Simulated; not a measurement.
Computed with an electronic-structure code, DFT, PBE, all-electron PAW with datasets made for the crystal, scalar-relativistic.

Each compound is held at the geometry listed; prototypes and MP cells needn't be known phases (conventional cell, sites, settings):

CuCl: P6_3mc, a = 3.82 Å, b = 3.82 Å, c = 6.32 Å, α = 90.00°, β = 90.00°, γ = 120.00°; Cu 2b (0.333 0.667 0.003), Cl 2b (0.333 0.667 0.373); wurtzite type, relaxed by us; 13×13×7 k mesh, smearing 0.03 eV, no spin
InCl: P6_3mc, a = 5.44 Å, b = 5.44 Å, c = 6.42 Å, α = 90.00°, β = 90.00°, γ = 120.00°; In 2b (0.333 0.667 0.939), Cl 2b (0.333 0.667 0.437); wurtzite type, relaxed by us; 9×9×5 k mesh, smearing 0.08 eV, no spin
AgCl: P6_3mc, a = 4.30 Å, b = 4.30 Å, c = 6.95 Å, α = 90.00°, β = 90.00°, γ = 120.00°; Ag 2b (0.333 0.667 0.999), Cl 2b (0.333 0.667 0.377); wurtzite type, relaxed by us; 11×11×6 k mesh, smearing 0.05 eV, no spin
LiCl: P6_3mc, a = 3.93 Å, b = 3.93 Å, c = 6.29 Å, α = 90.00°, β = 90.00°, γ = 120.00°; Li 2b (0.333 0.667 0.998), Cl 2b (0.333 0.667 0.378); wurtzite type, relaxed by us; 10×10×6 k mesh, smearing 0.05 eV, no spin

Small gradients in metals are mesh-sensitive.

No spin–orbit coupling, which matters for the heavy atoms here.

The table gives Vzz at Cl.

| compound | Vzz | site symmetry |
| --- | --- | --- |
| CuCl (P6_3mc) | 0.77×10²¹ V/m² | 3m. |
| InCl (P6_3mc) | 0.19×10²¹ V/m² | 3m. |
| AgCl (P6_3mc) | ? | 3m. |
| LiCl (P6_3mc) | ? | 3m. |

Question: What belongs in the row "AgCl (P6_3mc)", column "Vzz"?

Answer: -0.28×10²¹ V/m².

Question: Give the missing entry: row "LiCl (P6_3mc)", column "Vzz".

Answer: -0.10×10²¹ V/m².

Timing: 4 timed runs behind this (inputs of 4 atoms) needed 12 to 89 s of wall time each, on one thread of Arm Neoverse V2 (where recorded). Some hosts were shared with other jobs. The program was a development build.
